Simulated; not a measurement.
**GaP4 polymorphs, one row open**

The calculation used DFT PBE, scalar-relativistic, plane waves, PAW. Settings: cutoff 420 eV, Γ-centred meshes spaced at most about 0.3 Å⁻¹, and about 0.25 Å⁻¹ or finer for metals (2π included), Gaussian smearing. No spin polarisation.

These are static total energies at zero pressure. Rows are sorted by volume; energies count from the lowest form computed. Coordination counts P atoms around Ga (those within 1.25 times the shortest such distance or 1.15 times the sum of covalent radii; the shortest distance is added where it is long for a bond). The table shows 5 of 8 forms computed.

| row | form | source | atoms | coordination | V (Å³/atom) | gap on mesh (eV) | ΔE (meV/atom) |
| --- | --- | --- | --- | --- | --- | --- | --- |
| 1 | P6/mmm | invented | 5 | Ga 6 | 17.3 | 0 | 195 |
| 2 | Cmmm | invented | 5 | Ga 4 from 2.7 Å | 17.7 | 0 | 0 |
| 3 | Im-3m | invented | 5 | Ga 8 | 18.6 | 0 | 487 |
| 4 | P-43m | invented | 5 | Ga 4 from 3.1 Å | 26.6 | 0 | 195 |
| 5 | F-43m | invented | 5 | Ga 4 from 2.9 Å | 48.7 | 0 | ? |

The cell of row 5:

```cif
data_structure
_symmetry_space_group_name_H-M 'P 1'
_symmetry_Int_Tables_number 1
_cell_length_a 7.0101
_cell_length_b 7.0101
_cell_length_c 7.0101
_cell_angle_alpha 60.000
_cell_angle_beta 60.000
_cell_angle_gamma 60.000
_cell_volume 243.59
loop_
_atom_site_label
_atom_site_type_symbol
_atom_site_fract_x
_atom_site_fract_y
_atom_site_fract_z
_atom_site_occupancy
Ga1 Ga 0.00000 0.00000 0.00000 1
P1 P 0.16998 0.16998 0.16998 1
P2 P 0.49005 0.16998 0.16998 1
P3 P 0.16998 0.16998 0.49005 1
P4 P 0.16998 0.49005 0.16998 1
```

**Question.** How far above the lowest form does the open row lie?

**Answer.** 262 meV/atom, which puts it above row 1 and below row 3. Counting P atoms around Ga, row 5 has Ga 4 from 2.9 Å and the lowest form (row 2) has Ga 4 from 2.7 Å. Row 5 holds P–P units of three or more atoms (shortest 2.24 Å); the lowest form (row 2) holds P–P nets (shortest 2.32 Å).

An observed structure of this formula, if there is one, may be missing.

In Cmmm, P-43m, P6/mmm, F-43m, Im-3m an odd number of electrons in the primitive cell allows no gap without spin; a larger cell or a magnetic state could open one. Cells relaxed within their symmetry can be saddle points. Some candidate types were left out of the draw beforehand, so a known form may be missing.
